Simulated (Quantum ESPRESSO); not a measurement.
# CaO (Lime): zone-centre phonons, part 3 of 4

Aim: the zone-centre modes of CaO (Lime).

Quantum ESPRESSO 7.5; DFT LDA, scalar-relativistic, plane waves, PseudoDojo norm-conserving pseudopotentials.

So far. Step 6 (Modes with the sum rule): The rule moves no optical mode by more than 0.1 cm⁻¹. Step 7 (Modes along a direction of q (1 0 0)): The field moves one mode, from 291 to 571 cm⁻¹; the others stay.

### Step 9. Zone-centre response, volume × 0.94

It starts from a fresh copy of the ground state of step 8.

Input file ph.in:

```
phonons
&INPUTPH
  prefix = 'x'
  outdir = './tmp'
  fildyn = 's.dyn'
  tr2_ph = 1.0d-18
  epsil  = .true.
/
0.000000000000 0.000000000000 0.000000000000
```

Run with:

```sh
$ OMP_NUM_THREADS=1 mpirun -n 4 ph.x -nk 4 -in ph.in > ph.out
```

The log of the run:

```text
[banners, grids, parts of the stress and lines that vanish by symmetry left out]
[banner, memory and clock lines left out]
Program PHONON v.7.5

     ./tmp/x.save/

     IMPORTANT: XC functional enforced from input :
     Exchange-correlation= PW
                           (   1   4   0   0   0   0   0)
     Any further DFT definition will be discarded
     Please, verify this is what you really want

     G-vector sticks info

     Reading collected, re-writing distributed wavefunctions in ./tmp/

     Number and degeneracy of irreps per q-point
       N         xq(1)         xq(2)         xq(3)   N irreps
       1   0.000000000   0.000000000   0.000000000       2
        3   3

     Calculation of q =    0.0000000   0.0000000   0.0000000

     phonons

     bravais-lattice index     =            0
     lattice parameter (alat)  =       6.1575  a.u.
     unit-cell volume          =     165.0827 (a.u.)^3
     number of atoms/cell      =            2
     number of atomic types    =            2
     kinetic-energy cut-off    =      92.0000  Ry
     charge density cut-off    =     368.0000  Ry
     convergence threshold     =      1.0E-18
     beta                      =       0.7000
     number of iterations used =            4
     Exchange-correlation= PW
                           (   1   4   0   0   0   0   0)

     celldm(1)=    6.15752  celldm(2)=    0.00000  celldm(3)=    0.00000
     celldm(4)=    0.00000  celldm(5)=    0.00000  celldm(6)=    0.00000

     crystal axes: (cart. coord. in units of alat)
               a(1) = ( -0.7071  0.0000  0.7071 )
               a(2) = (  0.0000  0.7071  0.7071 )
               a(3) = ( -0.7071  0.7071  0.0000 )

     reciprocal axes: (cart. coord. in units 2 pi/alat)
               b(1) = ( -0.7071 -0.7071  0.7071 )
               b(2) = (  0.7071  0.7071  0.7071 )
               b(3) = ( -0.7071  0.7071 -0.7071 )

     Atoms inside the unit cell:

     Cartesian axes

     site n.  atom      mass           positions (alat units)
        1  Ca     40.0780   tau(    1) = (    0.00000    0.00000    0.00000  )
        2  O      15.9990   tau(    2) = (   -0.70711    0.70711    0.70711  )

     Computing dynamical matrix for
                    q = (   0.0000000   0.0000000   0.0000000 )

     49 Sym.Ops. (with q -> -q+G )

     G cutoff =  353.4265  (  19603 G-vectors)     FFT grid: ( 40, 40, 40)
     number of k points=    29
                       cart. coord. in units 2pi/alat
        k(    1) = (   0.0000000   0.0000000   0.0000000), wk =   0.0039062
        k(    2) = (  -0.0883883   0.0883883  -0.0883883), wk =   0.0312500
        k(    3) = (  -0.1767767   0.1767767  -0.1767767), wk =   0.0312500
        [... further k-points left out ...]

     PseudoPot. # 1 for Ca read from file:
     ./pseudo/Ca.upf
     Pseudo is Norm-conserving + core correction, Zval = 10.0
     Using radial grid of 1724 points,  6 beta functions with:
                l(1) =   0
                l(2) =   0
                l(3) =   1
                l(4) =   1
                l(5) =   2
                l(6) =   2

     PseudoPot. # 2 for O  read from file:
     ./pseudo/O.upf
     Pseudo is Norm-conserving + core correction, Zval =  6.0
     Using radial grid of  926 points,  5 beta functions with:
                l(1) =   0
                l(2) =   0
                l(3) =   1
                l(4) =   1
                l(5) =   2

     Mode symmetry, O_h (m-3m)  point group:

     Electric field:
     Dielectric constant
     Born effective charges as d Force / d E

     Atomic displacements:
     There are    2 irreducible representations

     Representation     1      3 modes -  To be done

     Representation     2      3 modes -  To be done

     Alpha used in Ewald sum =   2.8000

     Electric Fields Calculation

      iter #   1   av.it.:   7.0
      thresh= 1.000E-02 alpha_mix =  0.700 |ddv_scf|^2 =  3.747E-08

      iter #   2   av.it.:  12.6
      thresh= 1.936E-05 alpha_mix =  0.700 |ddv_scf|^2 =  4.106E-09

      iter #   3   av.it.:  12.4
      thresh= 6.408E-06 alpha_mix =  0.700 |ddv_scf|^2 =  9.997E-11

      iter #   4   av.it.:  12.5
      thresh= 9.998E-07 alpha_mix =  0.700 |ddv_scf|^2 =  2.284E-12

      iter #   5   av.it.:  12.3
      thresh= 1.511E-07 alpha_mix =  0.700 |ddv_scf|^2 =  5.583E-14

      iter #   6   av.it.:  12.2
      thresh= 2.363E-08 alpha_mix =  0.700 |ddv_scf|^2 =  1.956E-16

      iter #   7   av.it.:  12.2
      thresh= 1.399E-09 alpha_mix =  0.700 |ddv_scf|^2 =  1.078E-17

      iter #   8   av.it.:  12.3
      thresh= 3.284E-10 alpha_mix =  0.700 |ddv_scf|^2 =  1.677E-20

     End of electric fields calculation

          Dielectric constant in cartesian axis

          (       3.921201226      -0.000000000       0.000000000 )
          (      -0.000000000       3.921201226      -0.000000000 )
          (       0.000000000      -0.000000000       3.921201226 )

          Effective charges (d Force / dE) in cartesian axis without acoustic sum rule applied (asr)

           atom    1  Ca    Mean Z*:        2.40857
      Ex  (        2.40857       -0.00000       -0.00000 )
      Ey  (        0.00000        2.40857        0.00000 )
      Ez  (       -0.00000        0.00000        2.40857 )
           atom    2  O     Mean Z*:       -2.40852
      Ex  (       -2.40852        0.00000        0.00000 )
      Ey  (        0.00000       -2.40852       -0.00000 )
      Ez  (       -0.00000       -0.00000       -2.40852 )

          Effective charges Sum: Mean:        0.00005
              0.00005        0.00000       -0.00000
              0.00000        0.00005       -0.00000
             -0.00000        0.00000        0.00005

          Effective charges (d Force / dE) in cartesian axis with asr applied:
           atom    1  Ca    Mean Z*:        2.40855
      E*x (        2.40855       -0.00000       -0.00000 )
      E*y (       -0.00000        2.40855        0.00000 )
      E*z (       -0.00000        0.00000        2.40855 )
           atom    2  O     Mean Z*:       -2.40855
      E*x (       -2.40855        0.00000        0.00000 )
      E*y (        0.00000       -2.40855       -0.00000 )
      E*z (        0.00000       -0.00000       -2.40855 )

     Representation #   1 modes #   1   2   3

     Self-consistent Calculation

      iter #   1   av.it.:   7.5
      thresh= 1.000E-02 alpha_mix =  0.700 |ddv_scf|^2 =  7.864E-07

      iter #   2   av.it.:  12.6
      thresh= 8.868E-05 alpha_mix =  0.700 |ddv_scf|^2 =  1.696E-08

      iter #   3   av.it.:  13.0
      thresh= 1.302E-05 alpha_mix =  0.700 |ddv_scf|^2 =  7.492E-10

      iter #   4   av.it.:  12.8
      thresh= 2.737E-06 alpha_mix =  0.700 |ddv_scf|^2 =  1.370E-11

      iter #   5   av.it.:  12.9
      thresh= 3.702E-07 alpha_mix =  0.700 |ddv_scf|^2 =  1.994E-13

      iter #   6   av.it.:  12.5
      thresh= 4.465E-08 alpha_mix =  0.700 |ddv_scf|^2 =  4.582E-16

[...]
End of self-consistent calculation

     Convergence has been achieved

     Representation #   2 modes #   4   5   6

     Self-consistent Calculation

[...]
iter #   2   av.it.:  12.8
      thresh= 1.198E-04 alpha_mix =  0.700 |ddv_scf|^2 =  1.737E-07

      iter #   3   av.it.:  12.7
      thresh= 4.168E-05 alpha_mix =  0.700 |ddv_scf|^2 =  1.455E-09

      iter #   4   av.it.:  12.4
      thresh= 3.814E-06 alpha_mix =  0.700 |ddv_scf|^2 =  3.978E-12

      iter #   5   av.it.:  12.6
      thresh= 1.995E-07 alpha_mix =  0.700 |ddv_scf|^2 =  2.130E-14

      iter #   6   av.it.:  12.3
      thresh= 1.459E-08 alpha_mix =  0.700 |ddv_scf|^2 =  1.955E-16

      iter #   7   av.it.:  13.0
      thresh= 1.398E-09 alpha_mix =  0.700 |ddv_scf|^2 =  1.671E-18

      iter #   8   av.it.:  12.8
      thresh= 1.293E-10 alpha_mix =  0.700 |ddv_scf|^2 =  5.137E-20

     End of self-consistent calculation

     Convergence has been achieved

     Number of q in the star =    1
     List of q in the star:
          1   0.000000000   0.000000000   0.000000000

          Dielectric constant in cartesian axis

          (       3.921201226      -0.000000000       0.000000000 )
          (      -0.000000000       3.921201226      -0.000000000 )
          (       0.000000000      -0.000000000       3.921201226 )

          Effective charges (d Force / dE) in cartesian axis without acoustic sum rule applied (asr)

           atom    1  Ca    Mean Z*:        2.40857
      Ex  (        2.40857       -0.00000       -0.00000 )
      Ey  (        0.00000        2.40857        0.00000 )
      Ez  (       -0.00000        0.00000        2.40857 )
           atom    2  O     Mean Z*:       -2.40852
      Ex  (       -2.40852        0.00000        0.00000 )
      Ey  (        0.00000       -2.40852       -0.00000 )
      Ez  (       -0.00000       -0.00000       -2.40852 )

          Effective charges Sum: Mean:        0.00005
              0.00005        0.00000       -0.00000
              0.00000        0.00005       -0.00000
             -0.00000        0.00000        0.00005

          Effective charges (d Force / dE) in cartesian axis with asr applied:
           atom    1  Ca    Mean Z*:        2.40855
      E*x (        2.40855       -0.00000       -0.00000 )
      E*y (       -0.00000        2.40855        0.00000 )
      E*z (       -0.00000        0.00000        2.40855 )
           atom    2  O     Mean Z*:       -2.40855
      E*x (       -2.40855        0.00000        0.00000 )
      E*y (        0.00000       -2.40855       -0.00000 )
      E*z (        0.00000       -0.00000       -2.40855 )

     Diagonalizing the dynamical matrix

     q = (    0.000000000   0.000000000   0.000000000 )

 **************************************************************************
     freq (    1) =      -0.010962 [THz] =      -0.365651 [cm-1]
     freq (    2) =      -0.010962 [THz] =      -0.365651 [cm-1]
     freq (    3) =      -0.010962 [THz] =      -0.365651 [cm-1]
     freq (    4) =      10.081523 [THz] =     336.283423 [cm-1]
     freq (    5) =      10.081523 [THz] =     336.283423 [cm-1]
     freq (    6) =      10.081523 [THz] =     336.283423 [cm-1]
 **************************************************************************

     Mode symmetry, O_h (m-3m)  point group:

     freq (   1-   3) =         -0.4  [cm-1]   --> T_1u G_15  G_4- I
     freq (   4-   6) =        336.3  [cm-1]   --> T_1u G_15  G_4- I
```

It took 71 s on 4 MPI ranks of Intel Xeon Platinum 8488C (Sapphire Rapids), shared host; 4.7 min of CPU time.

Read from the output:

| Quantity | Value |
| --- | --- |
| miss of the charge sum rule | 5.00e-5 e |
| largest acoustic frequency at the zone centre before the sum rule | -0.37 cm⁻¹ |
| highest optical zone-centre mode (no LO-TO term) | 336.3 cm⁻¹ |
| lowest optical zone-centre mode | 336.3 cm⁻¹ |
| mean high-frequency dielectric constant | 3.921 |
| largest Born charge in size (third of the trace) | 2.409 e |

Born charge (rows field, columns displacement), before the sum rule (e), principal values of the symmetric part by kind of site:

| atom | atoms with these values | low | middle | high | mean |
| --- | --- | --- | --- | --- | --- |
| Ca1 | 1 | 2.41 | 2.41 | 2.41 | 2.41 |
| O2 | 1 | -2.41 | -2.41 | -2.41 | -2.41 |

In full for O2:

```
-2.41  0.00  0.00
 0.00 -2.41  0.00
 0.00  0.00 -2.41
```

High-frequency dielectric tensor:

```
3.92 0.00 0.00
0.00 3.92 0.00
0.00 0.00 3.92
```

The highest optical mode without the LO-TO term lies at 336.3 cm⁻¹.

### Step 10. Ground state, volume × 0.97

Input file scf.in:

```
&CONTROL
  calculation = 'scf'
  prefix      = 'x'
  outdir      = './tmp'
  pseudo_dir  = './pseudo'
  tprnfor     = .true.
  tstress     = .true.
/
&SYSTEM
  ibrav       = 0
  nat         = 2
  ntyp        = 2
  ecutwfc     = 92.0
  occupations = 'fixed'
  nbnd        = 10
/
&ELECTRONS
  conv_thr         = 1.0d-12
  mixing_beta      = 0.7
  electron_maxstep = 100
/
ATOMIC_SPECIES
 Ca     40.0780  Ca.upf
 O      15.9990  O.upf
CELL_PARAMETERS angstrom
    -2.328303434    0.000000000    2.328303434
     0.000000000    2.328303434    2.328303434
    -2.328303434    2.328303434    0.000000000
ATOMIC_POSITIONS crystal
 Ca     0.000000000   0.000000000   0.000000000
 O      0.500000000   0.500000000   0.500000000
K_POINTS automatic
 8 8 8 0 0 0
```

Run with:

```sh
$ OMP_NUM_THREADS=1 mpirun -n 4 pw.x -nk 4 -in scf.in > scf.out
```

The log of the run:

```text
[banners, grids, parts of the stress and lines that vanish by symmetry left out]
[banner, memory and clock lines left out]
Program PWSCF v.7.5

[...]
kinetic-energy cutoff     =      92.0000  Ry
     charge density cutoff     =     368.0000  Ry
     scf convergence threshold =      1.0E-12
[...]
Exchange-correlation= SLA  PW   NOGX NOGC
                           (   1   4   0   0   0   0   0)
[...]
48 Sym. Ops., with inversion, found
[...]
number of k points=    29
[...]
c_bands:  1 eigenvalues not converged
[...]
End of self-consistent calculation
[...]
highest occupied, lowest unoccupied level (ev):     8.4957   11.9250
!    total energy              =    -110.66656934 Ry
[...]
convergence has been achieved in  15 iterations
[...]
atom    1 type  1   force =     0.00000000    0.00000000    0.00000000
     atom    2 type  2   force =     0.00000000    0.00000000    0.00000000
     Total force =     0.000000     Total SCF correction =     0.000000
[...]
total   stress  (Ry/bohr**3)                   (kbar)     P=       42.04
[...]
XML data file, charge density, pseudopotentials, collected wavefunctions
```

Wall time 7.3 s (4 MPI ranks).

Read from the output:

```
volume per atom   : 12.62 Å³
pressure          : 4.204 GPa
gap on the k-mesh : 3.429 eV
```

### Step 11. Linear response at Γ, volume × 0.97

It starts from a fresh copy of the ground state of step 10.

ph.in is that of step 9.

Run with:

```sh
$ OMP_NUM_THREADS=1 mpirun -n 4 ph.x -nk 4 -in ph.in > ph.out
```

The log of the run:

```text
[banners, grids, parts of the stress and lines that vanish by symmetry left out]
[banner, memory and clock lines left out]
Program PHONON v.7.5

[...]
Exchange-correlation= PW
                           (   1   4   0   0   0   0   0)
[...]
kinetic-energy cut-off    =      92.0000  Ry
     charge density cut-off    =     368.0000  Ry
     convergence threshold     =      1.0E-18
[...]
Exchange-correlation= PW
                           (   1   4   0   0   0   0   0)
[...]
q = (   0.0000000   0.0000000   0.0000000 )
     49 Sym.Ops. (with q -> -q+G )
     G cutoff =  360.9067  (  20179 G-vectors)     FFT grid: ( 40, 40, 40)
     number of k points=    29
[...]
Mode symmetry, O_h (m-3m)  point group:
[...]
Dielectric constant
[...]
End of electric fields calculation
          Dielectric constant in cartesian axis
          (       3.892643559       0.000000000      -0.000000000 )
[...]
Ey  (       -0.00000        2.39247        0.00000 )
      Ez  (       -0.00000        0.00000        2.39247 )
           atom    2  O     Mean Z*:       -2.39236
      Ex  (       -2.39236       -0.00000        0.00000 )
      Ey  (       -0.00000       -2.39236        0.00000 )
      Ez  (        0.00000       -0.00000       -2.39236 )
          Effective charges Sum: Mean:        0.00011
[...]
Effective charges (d Force / dE) in cartesian axis with asr applied:
           atom    1  Ca    Mean Z*:        2.39241
[...]
atom    2  O     Mean Z*:       -2.39241
[...]
q = (    0.000000000   0.000000000   0.000000000 )
[...]
freq (    1) =       0.035053 [THz] =       1.169253 [cm-1]
     freq (    2) =       0.035053 [THz] =       1.169253 [cm-1]
     freq (    3) =       0.035053 [THz] =       1.169253 [cm-1]
     freq (    4) =       9.392553 [THz] =     313.301855 [cm-1]
     freq (    5) =       9.392553 [THz] =     313.301855 [cm-1]
     freq (    6) =       9.392553 [THz] =     313.301855 [cm-1]
[...]
Mode symmetry, O_h (m-3m)  point group:
     freq (   1-   3) =          1.2  [cm-1]   --> T_1u G_15  G_4- I
     freq (   4-   6) =        313.3  [cm-1]   --> T_1u G_15  G_4- I
```

Run time: 63 s. Hardware: 4 MPI ranks.

Read from the output:

```
miss of the charge sum rule                                       : 1.10e-4 e
largest acoustic frequency at the zone centre before the sum rule : 1.17 cm⁻¹
highest optical zone-centre mode (no LO-TO term)                  : 313.3 cm⁻¹
lowest optical zone-centre mode                                   : 313.3 cm⁻¹
mean high-frequency dielectric constant                           : 3.893
largest Born charge in size (third of the trace)                  : 2.393 e
```

Born charge (rows field, columns displacement), before the sum rule (e), principal values of the symmetric part by kind of site:

```
atom  atoms with these values    low  middle   high   mean
 Ca1                        1   2.39    2.39   2.39   2.39
  O2                        1  -2.39   -2.39  -2.39  -2.39
```

In full for Ca1:

```
2.39 0.00 0.00
0.00 2.39 0.00
0.00 0.00 2.39
```

The highest optical mode without the LO-TO term lies at 313.3 cm⁻¹, -23.0 from the run before.

### Step 12. Ground state, volume × 1.03

Edit scf.in of step 10 so:

```diff
@@ -25,5 +25,5 @@
 CELL_PARAMETERS angstrom
-    -2.328303434    0.000000000    2.328303434
-     0.000000000    2.328303434    2.328303434
-    -2.328303434    2.328303434    0.000000000
+    -2.375352543    0.000000000    2.375352543
+     0.000000000    2.375352543    2.375352543
+    -2.375352543    2.375352543    0.000000000
 ATOMIC_POSITIONS crystal
```

Run with:

```sh
$ OMP_NUM_THREADS=1 mpirun -n 4 pw.x -nk 4 -in scf.in > scf.out
```

The log of the run:

```text
[banners, grids, parts of the stress and lines that vanish by symmetry left out]
[banner, memory and clock lines left out]
Program PWSCF v.7.5

[...]
kinetic-energy cutoff     =      92.0000  Ry
     charge density cutoff     =     368.0000  Ry
     scf convergence threshold =      1.0E-12
[...]
Exchange-correlation= SLA  PW   NOGX NOGC
                           (   1   4   0   0   0   0   0)
[...]
48 Sym. Ops., with inversion, found
[...]
number of k points=    29
[...]
End of self-consistent calculation
[...]
highest occupied, lowest unoccupied level (ev):     7.7791   11.2533
!    total energy              =    -110.66664573 Ry
[...]
convergence has been achieved in  15 iterations
[...]
atom    1 type  1   force =    -0.00000000    0.00000000   -0.00000000
     atom    2 type  2   force =     0.00000000    0.00000000    0.00000000
     Total force =     0.000000     Total SCF correction =     0.000000
[...]
total   stress  (Ry/bohr**3)                   (kbar)     P=      -35.77
[...]
XML data file, charge density, pseudopotentials, collected wavefunctions
```

It took 7.3 s on 4 MPI ranks.

Read from the output:

```yaml
volume_per_atom: 13.40 Å³
pressure: -3.577 GPa
gap_on_the_k_mesh: 3.474 eV
```

(Continued in part 4 of 4.)

[Host names and launcher messages were left out of these logs when they were recorded.]

[Logs are printed without paths, hosts, clocks, repeated set-up lines and the standing remarks that a program may print on its own settings, such as how far it seeks lower states.]

[Hosts, paths, dates, database ids (printed as entryN), source tags and the programs' standing remarks are cut or masked in the printed files.]
